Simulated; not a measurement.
Structure: B₄SbP₃, ordered on the zincblende lattice (I-42m) with 8 atoms a cell, at its r2SCAN minimum. The symmetry is I-42m (No. 121, tetragonal); a = 4.712 Å, c = 9.393 Å in the conventional setting, 13.03 Å³ an atom. P is surrounded by 4 B at 2.00 Å; B is surrounded by 3 P at 1.96–2.00 Å and 1 Sb at 2.21 Å; P is surrounded by 4 B at 1.96 Å; Sb is surrounded by 4 B at 2.21 Å.

```
P B Sb
1.0
    -2.35596    2.35596    4.69651
     2.35596   -2.35596    4.69651
     2.35596    2.35596   -4.69651
P B Sb
3 4 1
Direct
  0.25000 0.75000 0.50000
  0.50000 0.50000 0.00000
  0.75000 0.25000 0.50000
  0.85973 0.40606 0.00000
  0.14027 0.14027 0.54633
  0.40606 0.85973 0.00000
  0.59394 0.59394 0.45367
  0.00000 0.00000 0.00000
```

4 runs of a PAW code on this cell differ in the functional (and in the settings that go with it). Levels are in eV from each run's valence top; v1 is the last filled band, c1 the first empty one.

Run A, mean stress 0.0 GPa (compression positive):
```tsv
point	v5	v3	v1	c1	c2	c3
Γ	-4.20	-0.17	0.00	1.23	1.58	3.45
X	-2.48	-1.72	-1.02	3.08	3.21	3.72
P	-2.82	-2.50	-1.19	3.34	3.34	4.08
```

Run B, mean stress -1.6 GPa (compression positive):
```tsv
point	v5	v3	v1	c1	c2	c3
Γ	-4.40	-0.17	0.00	2.41	2.74	4.81
X	-2.60	-1.79	-1.05	4.36	4.51	4.98
P	-2.94	-2.62	-1.23	4.65	4.65	5.32
```

Run C, mean stress +1.3 GPa (compression positive):
```tsv
point	v5	v3	v1	c1	c2	c3
Γ	-3.96	-0.17	0.00	1.09	1.36	3.27
X	-2.33	-1.61	-0.95	2.82	2.96	3.41
P	-2.66	-2.34	-1.11	3.08	3.08	3.80
```

Run D, mean stress -1.5 GPa (compression positive):
```tsv
point	v5	v3	v1	c1	c2	c3
Γ	-4.36	-0.17	0.00	1.73	2.06	4.14
X	-2.57	-1.76	-1.03	3.67	3.82	4.29
P	-2.89	-2.58	-1.20	3.96	3.96	4.63
```

Task: Match the runs to PBE, r2SCAN, HSE06, PBE0.

Result: A is r2SCAN, B is PBE0, C is PBE, D is HSE06. In order of the gap: PBE 1.00, r2SCAN 1.15, HSE06 1.66, PBE0 2.33 eV. The stress vanishes for r2SCAN, which relaxed the cell.

(Calculated; spin-unpolarised; the phase may be known or hypothetical.)

No spin-orbit coupling is included; it can move band edges with weight on the heavy atoms by tenths of an eV.

The program warns that its thresholds are loose for a hybrid's stress.

The meshes of the hybrids are coarse, so their gaps aren't converged to the digits shown.

Wall time of the runs with 8 atoms in the input: PBE band structure, 15 s; r2SCAN single point, 22 s; PBE relaxation, 70 s; r2SCAN relaxation, 72 s; HSE06 single point, 2.3 min; PBE0 single point, 2.4 min. They ran on 4 threads of Arm Neoverse N1. Launch command: `dft run input.yaml --threads 4 --pin off --max-ram 6451MiB --backend cpu --events-out ev --progress --plain --runs-dir out`. Each time covers all that its run computed. The hosts were shared, and the program was a development build.
